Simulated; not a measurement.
# Polymorphs of Si5As3

Method: DFT PBE, scalar-relativistic, plane waves, PAW. All cells share a 420 eV cutoff and Γ-centred k meshes spaced at most about 0.3 Å⁻¹ (about 0.25 or finer for metals, 2π included). No spin polarisation.

Energies over the elements count from the elements' standard structures at the same level, with no fitted energy shifts.

Temperature and zero-point effects are left out. Larger cells and other orderings weren't all tried, so the list isn't exhaustive. Weakly bound directions are ill-defined at this level, which has no dispersion term (P-3m1), and this can change margins and order among such cells. Kohn–Sham gaps at this level usually fall short of measured ones. In P-43m, Im-3m an odd number of electrons in the primitive cell allows no gap without spin; a larger cell or a magnetic state could open one. The reference form of As is held partly by dispersion forces, which this level lacks.

Invented guesses were relaxed alike, and ends that match in structure were merged. ΔE counts from the first row. Coordination counts As atoms around Si (those within 1.25 times the shortest such distance or 1.15 times the sum of covalent radii, 1.27 where that leaves under three; a plus sign parts nearer from farther groups; the shortest distance is added where it exceeds 1.18 times the sum of covalent radii; a slash parts the counts of unlike sites). The ends were matched against large subsets of the Crystallography Open Database and the Materials Project, so a missing match doesn't prove that a structure is unreported.

| # | reached from | type and space group | atoms | Å³/atom | coordination | ΔE (meV/atom) | gap on mesh (eV) | in databases |
| --- | --- | --- | --- | --- | --- | --- | --- | --- |
| 1 | a cell proposed by chemical analogy | P-3m1 (No. 164) | 16 | 24.5 | Si 3/3+3 from 4.1 Å | 0 | 1.03 | no match |
| 2 | a cell proposed by chemical analogy | P-31m (No. 162) | 16 | 22.3 | Si 1/3 | 22 | 0.49 | no match |
| 3 | a cell proposed by chemical analogy | P-43m (No. 215) | 8 | 22.2 | Si 3/12 from 4.0 Å | 300 | 0.00 | no match |
| 4 | random cell | Im-3m (No. 229) | 8 | 16.5 | Si 6 from 2.8 Å/6 from 3.2 Å | 579 | 0.00 | no match |

The lowest: Space group P-3m1 (No. 164), trigonal, a = 3.751 Å, c = 32.159 Å. Around Si on its first site lie 1 Si at 2.34 Å and 3 As at 2.42 Å; around Si on its second site lie 4 Si at 2.32–2.35 Å; around Si on its third site lie 4 Si at 2.32–2.35 Å; Si on its fourth site is surrounded by 1 Si at 2.35 Å and 3 As at 2.42 Å; As on its first site is surrounded by 3 Si at 2.42 Å; 3 more sites not described. Its energy over the elements is −0.046 eV/atom. It lies below the elements, which doesn't yet make it stable against other compounds or structures. An observed structure of this formula, if there is one, may be missing.

Space group P-3m1 (No. 164). a = 3.751 Å, b = 3.751 Å, c = 32.159 Å, α = 90.00°, β = 90.00°, γ = 120.00°
```csv
atom,site,symmetry,x,y,z
Si,2c,3m.,0.0000,0.0000,0.0363
Si,2c,3m.,0.0000,0.0000,0.3053
Si,2d,3m.,0.3333,0.6667,0.3312
Si,2d,3m.,0.3333,0.6667,0.4044
Si,2c,3m.,0.0000,0.0000,0.2322
As,2d,3m.,0.6667,0.3333,0.9303
As,2d,3m.,0.6667,0.3333,0.1986
As,2d,3m.,0.6667,0.3333,0.4379
```

The second: Space group P-31m (No. 162), trigonal, a = 6.709 Å, c = 9.141 Å. Around Si on a site of symmetry m lie 3 Si at 2.35–2.38 Å and 1 As at 2.41 Å; Si on a site of symmetry 3 is surrounded by 1 Si at 2.37 Å and 3 As at 2.41 Å; As has 3 Si at 2.41 Å. Counting As atoms around Si, the first has Si 3/3+3 from 4.1 Å and the second has Si 1/3. The first and the second both hold Si–Si nets. Cells relaxed within their symmetry can be saddle points.

```xyz
16
Lattice="6.7093 0.0000 0.0000 -3.3546 5.8104 0.0000 0.0000 0.0000 9.1412" Properties=species:S:1:pos:R:3 pbc="T T T"
Si    1.1225    1.9443    4.9587
Si    2.2451    0.0000    4.1825
Si    4.4642    0.0000    4.9587
Si    2.2321    3.8661    4.1825
Si    3.3546    1.9368    1.1840
Si    3.3546    1.9368    7.9572
Si   -1.1225    1.9443    4.1825
Si   -2.2321    3.8661    4.9587
Si    0.0000    3.8736    7.9572
Si    0.0000    3.8736    1.1840
As    1.0231    1.7720    7.3602
As    2.0461    0.0000    1.7810
As    4.6631    0.0000    7.3602
As    2.3316    4.0384    1.7810
As   -1.0231    1.7720    1.7810
As   -2.3316    4.0384    7.3602
```

Some candidate types were left out of the draw beforehand, so a known form may be missing.
